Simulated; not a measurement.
**ZnSe: how the settings move a single-point run**

Aim: see which settings change the result for ZnSe, by how much, and at what cost. The cell is built on a prototype (NiAs type) and needn't be the phase found in nature.

Method: reference: DFT, r2SCAN, plane waves, PAW.

2 further runs of the same task are left out: 1 for a known fault of the program, 1 that didn't finish.

## Step 1: The system as given

It takes space group P6_3/mmc (No. 194, hexagonal). The conventional cell has a = 3.780 Å, b = 3.780 Å, c = 6.132 Å, α = 90.00°, β = 90.00°, γ = 120.00°. Around Zn (site symmetry -3m) lie 6 Se at 2.67 Å and 2 Zn at 3.07 Å. Se (site symmetry -6m2) has 6 Zn at 2.67 Å as nearest neighbours.

Coordinates:

```
Zn Se
1.0
     3.77967    0.00000    0.00000
    -1.88983    3.27329    0.00000
     0.00000    0.00000    6.13190
Zn Se
2 2
Direct
  0.00000 0.00000 0.00000
  0.00000 0.00000 0.50000
  0.33333 0.66667 0.25000
  0.66667 0.33333 0.75000
```

## Step 2: The reference run

input.yaml

```yaml
crystal:
  lattice:
    - [3.7796697599, 0.0, 0.0]
    - [-1.8898348799, 3.27329003, 0.0]
    - [0.0, 0.0, 6.1318974016]
  atoms:
    - { symbol: Zn, position: [0.0, 0.0, 0.0] }
    - { symbol: Zn, position: [0.0, 0.0, 0.5] }
    - { symbol: Se, position: [0.3333333333, 0.6666666667, 0.25] }
    - { symbol: Se, position: [0.6666666667, 0.3333333333, 0.75] }
kpoints:
  mp_grid: { grid: [6, 6, 4] }
hamiltonian:
  xc: r2scan
scf:
  occupations: { method: fermi_dirac, width: 0.02 }
  n_extra_bands: 5
output:
  forces: true
  stress: true
  eigenvalues: true
```

Run with:

```bash
$ dft run input.yaml --threads 4 --pin off --max-ram 3686MiB --backend cpu --events-out ev --progress --plain --runs-dir out
```

## Step 3: Changed: accuracy high

input.yaml: that of step 2 with these lines changed.

```diff
@@ -21 +21,2 @@
   eigenvalues: true
+accuracy: high
```

## Step 4: Changing settings: xc lda

input.yaml: that of step 2 with these lines changed.

```diff
@@ -13,3 +13,3 @@
 hamiltonian:
-  xc: r2scan
+  xc: lda
 scf:
```

## Step 5: Changing settings: ecutwfc 600

input.yaml: that of step 2 with these lines changed.

```diff
@@ -21 +21,3 @@
   eigenvalues: true
+basis:
+  ecutwfc: 600
```

## Step 6: Changing settings: accuracy low

input.yaml: that of step 2 with these lines changed.

```diff
@@ -21 +21,2 @@
   eigenvalues: true
+accuracy: low
```

## Step 7: Variant: xc pbesol

input.yaml: that of step 2 with these lines changed.

```diff
@@ -13,3 +13,3 @@
 hamiltonian:
-  xc: r2scan
+  xc: pbesol
 scf:
```

What does the calculation give? Wanted: for each run, ending; energy change; pressure; gap; force.

The runs gave:

| run | ending | energy change | pressure (GPa) | gap (eV) | force (eV/Å) | cycles | time |
| --- | --- | --- | --- | --- | --- | --- | --- |
| reference | converged | 0 | 0.0 | 0.00 | 0.00 | 7 | 4.5 s |
| 1: accuracy high | converged | 0.0 meV/atom | 0.0 | 0.00 | 0.00 | 9 | 6.6 s |
| 2: xc lda | converged | not comparable | -4.5 | 0.00 | 0.00 | 6 | 2.1 s |
| 3: ecutwfc 600 | converged | -0.4 meV/atom | 0.0 | 0.00 | 0.00 | 8 | 6.8 s |
| 4: accuracy low | converged | +0.1 meV/atom | 0.0 | 0.00 | 0.00 | 7 | 4.2 s |
| 5: xc pbesol | converged | not comparable | -2.0 | 0.00 | 0.00 | 7 | 2.2 s |

Residual by cycle in the longest SCF loop of each run; runs are numbered as in the table. The quantity is the density residual dr2, in eV.

| cycle | reference | run 1 | run 2 | run 3 | run 4 | run 5 |
| --- | --- | --- | --- | --- | --- | --- |
| 1 | 0.117 | 0.117 | 0.0122 | 0.118 | 0.117 | 0.00807 |
| 2 | 0.14 | 0.14 | 0.00511 | 0.137 | 0.14 | 0.0062 |
| 3 | 0.00116 | 0.00115 | 0.00115 | 0.00104 | 0.00116 | 3.3e-4 |
| 4 | 4.9e-5 | 4.8e-5 | 7.1e-5 | 8.4e-5 | 4.9e-5 | 1.5e-5 |
| 5 | 4.2e-6 | 4.1e-6 | 2.0e-6 | 5.6e-6 | 4.2e-6 | 1.9e-6 |
| 6 | 4.8e-7 | 4.6e-7 | 4.2e-8 | 1.8e-6 | 4.8e-7 | 2.8e-7 |
| 7 | 5.0e-9 | 5.0e-9 | - | 2.6e-7 | 5.0e-9 | 6.6e-8 |
| 8 | - | 3.9e-10 | - | 8.0e-9 | - | - |
| 9 | - | 1.7e-11 | - | - | - | - |

Of the converged runs whose energies compare with the reference's, «ecutwfc 600» moves the energy most (-0.4 meV/atom) and «accuracy high» least (0.0 meV/atom). Semilocal functionals close small gaps, so the missing gap need not be the real solid's. Of the variants the dearest is «ecutwfc 600» (6.8 s), the cheapest «xc lda» (2.1 s), on a shared host.

Timing: 7 timed runs behind this (inputs of 4 atoms; 1 unconverged or failed) lasted 2.1 to 58 s of wall time each (median 4.5 s), on 4 threads of Arm Neoverse N1. For example: r2SCAN single point, 4.5 s. The machines were shared, so the times are rough. The program was a development build.
